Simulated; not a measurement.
# AlAs: one run, from forces to fields

Aim: for AlAs, a crystal from a database, its volume scaled a little, find gap or metal, charges, bonding, and the stress on the cell. The atoms and the cell stay fixed.

Program: an electronic-structure code. Level of theory: DFT, r2SCAN, no spin polarisation, plane waves, PAW. These are calculated values, not measurements.

## 1. Geometry

It takes space group F-43m (No. 216, cubic). Conventional cell: a = 5.711 Å, b = 5.711 Å, c = 5.711 Å, α = 90.00°, β = 90.00°, γ = 90.00°. Al (site symmetry -43m) is surrounded by 4 As at 2.47 Å. Around As (site symmetry -43m) lie 4 Al at 2.47 Å.

Structure file:

```
CELL_PARAMETERS angstrom
0.00000 2.85571 2.85571
2.85571 0.00000 2.85571
2.85571 2.85571 0.00000
ATOMIC_POSITIONS crystal
Al 0.00000 0.00000 0.00000
As 0.25000 0.25000 0.25000
```

Its first density is an earlier solution for the same cell, read from a checkpoint.

## 2. Self-consistent run

Input file input.yaml:

```yaml
crystal:
  lattice:
    - [0.0, 2.855708, 2.855708]
    - [2.855708, 0.0, 2.855708]
    - [2.855708, 2.855708, 0.0]
  atoms:
    - { symbol: Al, position: [0.0, 0.0, 0.0] }
    - { symbol: As, position: [0.25, 0.25, 0.25] }
  symmetry: { tolerance: 0.0003 }
kpoints:
  mp_grid: { grid: [8, 8, 8], shift: [0, 0, 0] }
  band_path:
    path:
      - [0.0, 0.0, 0.0]
      - [-0.5, -0.5, 0.0]
      - [-0.375, -0.375, 0.25]
      - [-0.375, 0.0, 0.375]
      - [0.0, 0.0, 0.0]
      - [0.0, 0.0, 0.5]
      - [-0.5, -0.25, 0.25]
      - [-0.5, -0.5, 0.0]
    npoints: 8
magnetization:
  spin_polarized: false
scf:
  occupations: { method: fermi_dirac }
  lower_state_search: "off"
  max_iter: 200
hamiltonian:
  pseudopotentials: { kind: paw }
  xc: r2scan
basis:
  ecutwfc: 500
  fft_grid_basis: typed
output:
  forces: true
  stress: true
  eigenvalues: true
  bader: true
  populations: true
  elf: true
  write_potential: true
  volumetric_format: npy
  dos:
    e_range: [-12, 8]
    de: 0.05
    projected: { site_lists: { Al: [Al], As: [As] } }
checkpoint:
  read: saved_state
```

Before running it: what results should come out? Wanted: largest force; pressure; gap; least direct gap; Bader charges.

As calculated:

```
                                      quantity                 value
                                 largest force            0.000 eV/Å
                                      pressure              -1.3 GPa
formation energy (elements from separate runs)         -0.62 eV/atom
                           gap (mesh and path)     1.84 eV, indirect
                              least direct gap               2.48 eV
                                 Bader charges  Al +2.07, As -2.07 e
```

In words: The levels show a gap of 1.84 eV, with the least direct gap at 2.48 eV; within 0.7 eV of the edges the states project mainly on As p (81 %) and Al p (16 %) below and Al p (59 %) and As s (16 %) above. Gaps from semilocal functionals tend to lie below the measured ones. Al loses most charge (+2.07 e on average) and As gains most (-2.07 e). Set against separate runs on the elements (Al fcc, As grey arsenic (A7)), it forms at -0.62 eV per atom, so it holds against falling apart into elements. The pressure of -1.3 GPa says the cell is too large.

Measured gap of AlAs: 2.363 eV (indirect; 295 K; a printed reference work, data compilation). This calculation gives 1.84 eV (-22.1 %). The calculation is for zero temperature, without spin-orbit coupling, at a pressure of -1.3 GPa, and reads a Kohn-Sham gap on the points sampled.

**Sources of the measured values.**

From a printed reference work, data compilation, for a bulk crystal of AlAs at 295 K: band gap 2.363 eV (indirect).

Timing: the run behind this (2 atoms in its input) took 29 s (wall time) on one thread (processor not recorded). The program was a development build.
